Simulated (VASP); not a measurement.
Runs of VASP 6.6.1 on C6H6. The cell holds a molecule in a box, 12 atoms: a = 15.147 Å, b = 15.647 Å, c = 16.147 Å, α = 90.00°, β = 90.00°, γ = 90.00°. 

```csv
level,potentials or basis,gap on the mesh (eV),largest force (eV/Å)
LDA,"VASP PAW LDA potentials, release 64 (C, H)",5.08,0.63
PBEsol,"VASP PAW PBE potentials, release 64 (C, H)",5.11,0.26
optB86b-vdW,"VASP PAW PBE potentials, release 64 (C, H)",5.09,(b)
RPBE,"VASP PAW PBE potentials, release 64 (C, H)",5.11,0.27
rev-vdW-DF2,"VASP PAW PBE potentials, release 64 (C, H)",5.08,(a)
RPBE+D3(BJ),"VASP PAW PBE potentials, release 64 (C, H)",5.11,0.13
```

Alike in all rows: task single point; no spin polarisation; cell as given; k mesh 1 × 1 × 1; cutoff (eV) 400; smearing gaussian 0.01 eV.

Question: Fill in the values left out.

Answer: (a) 0.09; (b) 0.07.

Caveats: the PAW data sets were made with another functional, which shifts forces and pressure a little (some runs).

Runs at the PBE level aren't shown here.

Run times: 6 timed runs behind this (inputs of 12 atoms) needed 81 s to 16 min of wall time each (median 1.9 min), on 4 MPI ranks of Intel Xeon Platinum 8559C (Emerald Rapids). The hosts were shared, so the times are rough.
